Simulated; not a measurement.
# ThOs2: the cost of one run

Program: an electronic-structure code. Level of theory: DFT RPBE + D4, scalar-relativistic, plane waves, PAW. These are calculated values, not measurements.

8 further runs of the same task are left out: 1 that didn't finish, 7 set aside as unsound or not needed.

## 1. The starting structure

The structure is cubic, space group Fd-3m (No. 227). Conventional cell: a = 7.715 Å, b = 7.715 Å, c = 7.715 Å, α = 90.00°, β = 90.00°, γ = 90.00°. Th (site symmetry -43m) has 12 Os at 3.20 Å and 4 Th at 3.34 Å as nearest neighbours. Os (site symmetry -3m) has 6 Os at 2.73 Å as nearest neighbours.

As a file:

```cif
data_structure
_symmetry_space_group_name_H-M 'P 1'
_symmetry_Int_Tables_number 1
_cell_length_a 5.4553
_cell_length_b 5.4553
_cell_length_c 5.4553
_cell_angle_alpha 60.000
_cell_angle_beta 60.000
_cell_angle_gamma 60.000
_cell_volume 114.80
loop_
_atom_site_label
_atom_site_type_symbol
_atom_site_fract_x
_atom_site_fract_y
_atom_site_fract_z
_atom_site_occupancy
Th1 Th 0.75000 0.75000 0.75000 1
Th2 Th 0.50000 0.50000 0.50000 1
Os1 Os 0.12500 0.12500 0.12500 1
Os2 Os 0.62500 0.12500 0.12500 1
Os3 Os 0.12500 0.62500 0.12500 1
Os4 Os 0.12500 0.12500 0.62500 1
```

An earlier run on this cell at PBE gave 0.65 GPa at 19.134 Å³/atom (6×6×6 mesh), a metal on this mesh.

## 2. At the given cell

input.yaml reads:

```yaml
crystal:
  lattice:
    - [0.0, 3.8575004176, 3.8575004176]
    - [3.8575004176, 0.0, 3.8575004176]
    - [3.8575004176, 3.8575004176, 0.0]
  atoms:
    - { symbol: Th, position: [0.75, 0.75, 0.75] }
    - { symbol: Th, position: [0.5, 0.5, 0.5] }
    - { symbol: Os, position: [0.125, 0.125, 0.125] }
    - { symbol: Os, position: [0.625, 0.125, 0.125] }
    - { symbol: Os, position: [0.125, 0.625, 0.125] }
    - { symbol: Os, position: [0.125, 0.125, 0.625] }
basis:
  ecutwfc: 420
  ecutrho_ratio: 4
kpoints:
  mp_grid: { grid: [6, 6, 6] }
hamiltonian:
  xc: rpbe
  dispersion: d4
scf:
  occupations: { method: gaussian, width: 0.05 }
output:
  forces: true
  stress: true
  eigenvalues: true
```

Command:

```sh
$ dft run input.yaml --threads 8 --pin off --max-ram 12288MiB --backend cpu --events-out ev --progress --plain --runs-dir out
```

**Question.** How long does this run take on 8 threads of Arm Neoverse V2, shared host, and how much memory does it need?

About 1 s, with a peak of 0.63 GiB.
